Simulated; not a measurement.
Theory: DFT PBE, scalar-relativistic, plane waves, PAW. Settings: cutoff 420 eV, Γ-centred meshes spaced at most about 0.3 Å⁻¹, and about 0.25 Å⁻¹ or finer for metals (2π included), Gaussian smearing. No spin polarisation.

Temperature and zero-point effects are left out.

Two relaxed structures of LiTa₃O₄:

A. Space group Pmm2 (No. 25), orthorhombic, a = 2.860 Å, b = 2.912 Å, c = 10.897 Å. Around Li lie 1 O at 1.96 Å, 4 O at 2.20 Å and 2 Ta at 2.78 Å; Ta on its first site has 4 O at 2.24 Å, 1 O at 2.62 Å and 6 Ta at 2.82–2.91 Å; Ta on its second site is surrounded by 4 O at 2.24 Å and 6 Ta at 2.82–2.91 Å; around Ta on its third site lie 6 O at 2.10–2.13 Å, 1 O at 2.31 Å, 2 Li at 2.78 Å and 4 Ta at 2.86–2.91 Å; around O on its first site lie 1 Li at 1.96 Å and 4 Ta at 2.24 Å; 3 more sites not described.

B. Space group P3m1 (No. 156), trigonal, a = 2.980 Å, c = 12.720 Å. Around Li lie 4 O at 1.92–1.93 Å, 6 Li at 2.98 Å and 3 Ta at 3.19 Å; around Ta on its first site lie 1 O at 2.01 Å, 3 O at 2.20 Å and 6 Ta at 2.98 Å; Ta on its second site has 4 O at 2.03–2.15 Å and 6 Ta at 2.98 Å; Ta on its third site is surrounded by 1 O at 1.83 Å, 3 O at 2.23 Å, 6 Ta at 2.98 Å and 3 Li at 3.19 Å; O on its first site has 1 Li at 1.93 Å and 3 Ta at 2.15 Å; 3 more sites not described.

Problem. Which is lower in energy, and by how much?

Solution. B is lower, by 24 meV/atom. A has space group Pmm2 (No. 25), 11.3 Å³/atom and no gap on its mesh; B has space group P3m1 (No. 156), 12.2 Å³/atom and no gap. Counting O atoms around Li and Ta (those within 1.25 times the shortest such distance or 1.15 times the sum of covalent radii; a plus sign parts nearer from farther groups; a slash parts the counts of unlike sites), A has Li 1+4, Ta 4/4+1/7 and B has Li 4, Ta 1+3/4. The lower one is the more open, so pressure narrows the difference. Both come from invented guesses. The lowest form computed isn't among them: it has space group P1 (No. 1), 11.4 Å³/atom and lies 8 meV/atom below the best shown.

The k mesh leaves some 4 meV/atom of noise in the energy of each metallic cell. Spin–orbit coupling, which can matter for Ta, is left out. Cells relaxed within their symmetry can be saddle points. Some candidate types were left out of the draw beforehand, so a known form may be missing.
